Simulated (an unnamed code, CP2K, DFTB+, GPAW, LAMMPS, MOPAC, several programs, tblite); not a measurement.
**What each method gives for CdHgTe2 (ordering on zincblende)**

CdHgTe2 as one 4-atom ordering (P-4m2) on the zincblende lattice, relaxed with r2SCAN in the unnamed code, was computed with several methods. Space group P-4m2 (No. 115), tetragonal; a = 4.648 Å, c = 6.549 Å in the conventional setting, 35.38 Å³ an atom. Around Cd lie 4 Te at 2.84 Å; around Te lie 2 Cd at 2.84 Å and 2 Hg at 2.85 Å; around Hg lie 4 Te at 2.85 Å. The cell comes from a prototype generator: it can be a known phase or a hypothetical one. Spin polarisation is off.

```cif
data_structure
_symmetry_space_group_name_H-M 'P-4m2'
_symmetry_Int_Tables_number 115
_cell_length_a 4.6483
_cell_length_b 4.6483
_cell_length_c 6.5495
_cell_angle_alpha 90.000
_cell_angle_beta 90.000
_cell_angle_gamma 90.000
_cell_volume 141.51
loop_
_atom_site_label
_atom_site_type_symbol
_atom_site_symmetry_multiplicity
_atom_site_Wyckoff_symbol
_atom_site_fract_x
_atom_site_fract_y
_atom_site_fract_z
_atom_site_occupancy
Cd1 Cd 1 a 0.00000 0.00000 0.00000 1
Te1 Te 2 g 0.00000 0.50000 0.24886 1
Hg1 Hg 1 c 0.50000 0.50000 0.50000 1
```

Gaps and times are for a single point on this cell; volume and bulk modulus come from each method's own relaxation or energy curve at fixed shape, which is too stiff where a cell has free coordinates or axes. Times are rough, from shared hosts (Intel Xeon Platinum 8488C), and each method has its own mesh and cell size. A double dagger marks a value from a curve with shape and coordinates held. PM6 (MOPAC): levels, charges or heat of formation failed a check of plausibility, so no values are given. A star marks a curve whose lowest point is an end point. PM6 (MOPAC), PM7 (MOPAC), GFN1-xTB (tblite), GFN2-xTB (tblite) treat a cluster of cells at its zone centre, which samples few k points: where these miss a band edge, the gap comes out too large for that reason alone. Gaps from k meshes are read at a limited set of points (mesh, symmetry points, PBE's band edges), so each method's own least gap may be somewhat smaller. Force fields have no electrons; where one was fitted to this phase, its volume and modulus reflect the fit. xTB and the PM methods were fitted mostly to molecules, and can miss a solid's gap by electronvolts. Minimal bases can be far off for gaps. d marks a direct gap, i an indirect one (no mark: not told apart), a dash a value that wasn't computed or didn't pass its checks.

| method | kind | gap (eV) | own volume (Å³/atom) | bulk modulus (GPa) | atoms computed | processor time |
| --- | --- | --- | --- | --- | --- | --- |
| CdTeZnSeHgS0.sw (LAMMPS) | force field | – | 33.84 | 42‡ | 4 | – |
| PM6 (MOPAC) | semi-empirical | – | – | – | 32 | – |
| GFN1-xTB (DFTB+) | tight binding | 0 | – | – | 4 | – |
| PM7 (MOPAC) | semi-empirical | 5.99 | 31.90*‡ | 135*‡ | 32 | – |
| GFN1-xTB (tblite) | tight binding | 0.02 | – | – | 32 | – |
| GFN2-xTB (tblite) | tight binding | 0.68 | – | – | 32 | – |
| light PBE (260 eV and a coarse mesh) | light plane-wave | 0 | – | – | 4 | 1.9 s |
| PBE/SZV (CP2K) | small basis | 0.26 d | 38.57*‡ | 34*‡ | 4 | – |
| PBE | semilocal | 0 | 36.55 | 34‡ | 4 | 11 s |
| PBE/single zeta (GPAW) | small basis | 0.01 | – | – | 4 | – |
| PBE/DZVP (CP2K) | small basis | 0.02 | 37.14‡ | 34‡ | 4 | – |
| r2SCAN | semilocal | 0.28 d | 35.38 | 40‡ | 4 | 25 s |

Against r2SCAN (0.28 eV) and with closed or daggered gaps left aside, the nearest gap at the points sampled is that of PBE/SZV (CP2K) (-0.02 eV) and the farthest that of PM7 (MOPAC) (+5.71 eV). r2SCAN is only a yardstick of convenience: semilocal gaps usually lie below measured ones, which GLLB-SC and hybrids aim to mend.

Volumes against r2SCAN's: CdTeZnSeHgS0.sw (LAMMPS) -4.3 %, PBE +3.3 %.

With PBE the bands overlap or touch, or nearly. Semilocal functionals can close a real gap, so this doesn't show a metal; small gaps of other methods may in turn close between the points read or with spin-orbit coupling, and the solid may be a semimetal.

Spin-orbit coupling is left out; in compounds of Pb, Bi, Tl or Hg it can lower a gap by up to about 1 eV, split its edges or invert the bands.
